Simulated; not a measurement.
The elements of this relaxed trial crystal are hidden behind letters.

```
lattice vectors (Å)
   1.9679   -1.9684    0.0000
   1.9679    1.9684    0.0000
  -0.0588    0.0000    7.3818
fractional positions
X 0.1890 0.1890 0.0406
X 0.6978 0.6978 0.3555
X 0.2031 0.2031 0.6666
Z 0.7019 0.7019 0.6225
Z 0.1972 0.1972 0.3148
```

Theory: DFT PBE, scalar-relativistic, plane waves, PAW. Plane waves to 420 eV, a 14×14×6 mesh through Γ for the 5-atom cell and 0.10 eV Gaussian smearing; no spin polarisation.

```
Space group                                : Cm (No. 8)
Conventional cell                          : a = 3.936 Å, b = 3.937 Å, c = 7.382 Å, β = 90.5°
Volume per atom                            : 11.44 Å³
Density                                    : 3.16 g/cm³
Energy over the elements                   : −0.66 eV/atom
Gap on the 14×14×6 mesh of the 5-atom cell : 0 eV (a metal)
```

Energies are uncorrected and count from the elements' standard states at the same level.

Problem. X is a p-block element of period 3 and Z is a p-block element of period 2. Which elements are they?

Solution. X = Al, Z = N, so the formula is Al3N2. Density times volume gives a mean mass of 3.16 × 11.44/1.6605 = 21.8 u per atom, and this set has 21.8 u. Among the elements that the hints allow, noble gases aside, only these give it. Al on its first site is surrounded by 1 N at 2.02 Å; Al on its second site is surrounded by 5 N at 1.97–1.99 Å; around N on its first site lie 5 Al at 1.97–2.00 Å; 2 more sites not described.

An odd number of electrons in the primitive cell allows no gap without spin; a larger cell or a magnetic state could open one. This cell was reached by moving the atoms of another relaxed cell at random and relaxing again, last within the group found; it had no such test of its own. Another cell of Al3N2 relaxed alike, in P2_1/m, lies 53 meV/atom lower, so this cell isn't the stable form at this level.

Wall-clock times, where recorded: PBE single point (3 runs, 5 atoms), 4.3 to 22 s each; PBE cell relaxation (3 runs, 5 to 10 atoms), 33 s to 4.9 min each. They ran on one thread of Arm Neoverse V1. Launch command: `dft run input.yaml --threads 1 --pin off --max-ram 2560MiB --backend cpu --events-out ev --progress --plain --runs-dir out`. The times give a sense of scale, and aren't a controlled comparison. The hosts were shared, so the times are rough. The program was a development build.
